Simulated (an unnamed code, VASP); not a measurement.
**S in VASP and in the unnamed code**

```
CELL_PARAMETERS angstrom
4.36113 0.00000 0.00000
0.00000 4.36113 0.00000
0.00000 0.00000 5.35047
ATOMIC_POSITIONS crystal
S 0.50000 0.50000 0.65410
S 0.00000 0.50000 0.00000
S 0.50000 0.00000 0.00000
```

Alike in both runs: task relaxation of cell and atoms; functional PBE; k mesh 4 × 4 × 4; occupations gaussian, width 0.1 eV; no spin polarisation.

```csv
,VASP,unnamed code
version,VASP 6.6.1,unnamed code
potentials or method,"VASP PAW PBE potentials, release 64 (S)","scalar-relativistic, plane waves, PAW"
plane-wave cutoff (eV),600,420
valence electrons in the cell,18,18
```

VASP gave:

```
relaxed volume (Å³/atom)                                     : 27.37
relaxed cell length with the largest relative difference (Å) : 4.790
energy change over the relaxation (meV/atom)                 : -1028
```

Problem. What did the unnamed code give for the same quantities?

Solution. Relaxed volume (Å³/atom): 28.39; relaxed cell length with the largest relative difference (Å): 4.959; energy change over the relaxation (meV/atom): -1018.

Caveats: the k mesh is coarse (spacing up to 0.36 Å⁻¹), so the values aren't converged; the volume moved by over 15 % (VASP); this functional lacks dispersion, which binds the layers, so the pressure and a relaxed spacing across them are unreliable.
